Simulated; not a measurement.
This input for WP (NiAs-type structure) was spoiled on purpose:

```yaml
crystal:
  lattice:
    - [3.19820703228, -2.886750544481e-11, 0.0]
    - [-1.599103516115, 2.769728536531, 0.0]
    - [0.0, 0.0, 6.429624241]
  atoms:
    - { symbol: W, position: [0.0, 0.0, 0.0] }
    - { symbol: W, position: [0.0, 0.0, 0.5] }
    - { symbol: P, position: [0.3333333333333, 0.6666666666667, 0.25] }
    - { symbol: P, position: [0.6666666666667, 0.3333333333333, 0.75] }
basis:
  ecutwfc: 420
  ecutrho_ratio: 4
kpoints:
  mp_grid: { grid: [10, 10, 6] }
hamiltonian:
  xc: pbesol
scf:
  occupations: { method: gaussian, width: 0.05 }
  max_iter: 2.5
output:
  forces: true
  stress: true
```

Launched as:
```sh
dft run input.yaml --threads 4 --pin off --max-ram 4096MiB --backend cpu --events-out ev --progress --plain --runs-dir out
```

Task: What is wrong with it?

Result: A value of the wrong type. Against the sound input: scf.max_iter: 2.5.

What the program printed:

```
Error: YAML parse error: error: line 20 column 13: invalid u64
  --> <input>:20:13
   |
```

The input was refused before any iteration.  The run before the change (PBEsol, 420 eV, 10×10×6 mesh) gave:

```tsv
run	P (GPa)	gap on the mesh (eV)	cell moment (μB)	largest force component (eV/Å)
sound	0.0	metal	–	0.000
```

The start was a prototype's sites filled with these elements. The Crystallography Open Database lists the compound in space group Pnma, so this is a trial structure.
